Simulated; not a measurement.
Energy ranking of SbS₅ structures

Method: DFT PBE, scalar-relativistic, plane waves, PAW. Settings: cutoff 420 eV, Γ-centred meshes spaced at most about 0.3 Å⁻¹, and about 0.25 Å⁻¹ or finer for metals (2π included), Gaussian smearing. No spin polarisation.

Formation energies are uncorrected and refer to the elements' standard structures at the same level.

All energies are static (0 K, no zero-point motion). The comparison covers the computed candidates alone. These runs have no spin–orbit coupling, which can matter for Sb. In R-3m, Cmmm, P6/mmm, F-43m at 18.1 Å³/atom, F-43m at 34.4 Å³/atom an odd number of electrons in the primitive cell allows no gap without spin; a larger cell or a magnetic state could open one. The reference form of S is held partly by dispersion forces, which this level lacks.

Invented guesses were relaxed alike, and ends that match in structure were merged. ΔE counts from the first row. Coordination counts S atoms around Sb (those within 1.25 times the shortest such distance or 1.15 times the sum of covalent radii, 1.27 where that leaves under three; a plus sign parts nearer from farther groups; the shortest distance is added where it exceeds 1.18 times the sum of covalent radii). The ends were matched against large subsets of the Crystallography Open Database and the Materials Project, so a missing match doesn't prove that a structure is unreported.

| # | reached from | type and space group | atoms | Å³/atom | coordination | ΔE (meV/atom) | gap on mesh (eV) | in databases |
| --- | --- | --- | --- | --- | --- | --- | --- | --- |
| 1 | Mg5Sn type (R32), changed on relaxing | R-3m (No. 166) | 6 | 24.6 | Sb 6+2 | 0 | 0.00 | no match |
| 2 | HfPd5 type (Cmmm) | Cmmm (No. 65) | 6 | 19.2 | Sb 8+4 | 277 | 0.00 | no match |
| 3 | SmCu5 type (P6/mmm) | P6/mmm (No. 191) | 6 | 20.0 | Sb 18 from 3.7 Å | 496 | 0.00 | no match |
| 4 | ZrNi5 type (F-43m) | F-43m (No. 216) | 6 | 18.1 | Sb 16 from 3.2 Å | 709 | 0.00 | no match |
| 5 | random cell | F-43m (No. 216) | 6 | 34.4 | Sb 4 | 870 | 0.00 | no match |

The lowest: Space group R-3m (No. 166), trigonal, a = 6.907 Å, c = 10.729 Å. Sb is surrounded by 6 S at 2.68 Å and 2 S at 3.05 Å; S on a site of symmetry 2/m is surrounded by 2 S at 2.36 Å and 2 Sb at 2.68 Å; around S on a site of symmetry 3m lie 3 S at 2.36 Å and 1 Sb at 3.05 Å. Its energy over the elements is +0.25 eV/atom. It can't be a ground state, since the elements alone are lower. An observed structure of this formula, if there is one, may be missing.

```cif
data_structure
_symmetry_space_group_name_H-M 'R-3m:H'
_symmetry_Int_Tables_number 166
_cell_length_a 6.9065
_cell_length_b 6.9065
_cell_length_c 10.7287
_cell_angle_alpha 90.000
_cell_angle_beta 90.000
_cell_angle_gamma 120.000
_cell_volume 443.19
loop_
_atom_site_label
_atom_site_type_symbol
_atom_site_symmetry_multiplicity
_atom_site_Wyckoff_symbol
_atom_site_fract_x
_atom_site_fract_y
_atom_site_fract_z
_atom_site_occupancy
Sb1 Sb 3 b 0.33333 0.66667 0.16667 1
S1 S 9 e 0.16667 0.33333 0.33333 1
S2 S 6 c 0.33333 0.66667 0.88236 1
```

The second: Space group Cmmm (No. 65), orthorhombic, a = 4.732 Å, b = 12.081 Å, c = 4.034 Å. Sb is surrounded by 4 S at 2.86 Å, 4 S at 3.11 Å and 4 S at 3.47 Å; S on a site of symmetry m2m is surrounded by 4 S at 2.58 Å and 2 Sb at 2.86 Å; S on a site of symmetry mmm has 4 S at 2.58 Å and 4 Sb at 3.11 Å; S on a second site of symmetry m2m has 2 S at 2.40 Å, 2 S at 2.58 Å, 5 S at 3.22–3.34 Å and 2 Sb at 3.47 Å. Counting S atoms around Sb, the first has Sb 6+2 and the second has Sb 8+4. The first holds S–S nets (shortest 2.36 Å); the second holds S–S chains (shortest 2.40 Å). Cells relaxed within their symmetry can be saddle points.

```
CELL_PARAMETERS angstrom
2.36580 -6.04067 0.00000
2.36580 6.04067 0.00000
0.00000 0.00000 4.03434
ATOMIC_POSITIONS crystal
Sb 0.00000 0.00000 0.00000
S 0.36664 0.63336 0.00000
S 0.63336 0.36664 0.00000
S 0.50000 0.50000 0.50000
S 0.76620 0.23380 0.50000
S 0.23380 0.76620 0.50000
```

Some structure types and database cells were kept out of the candidates from the start, so a known form may be missing.
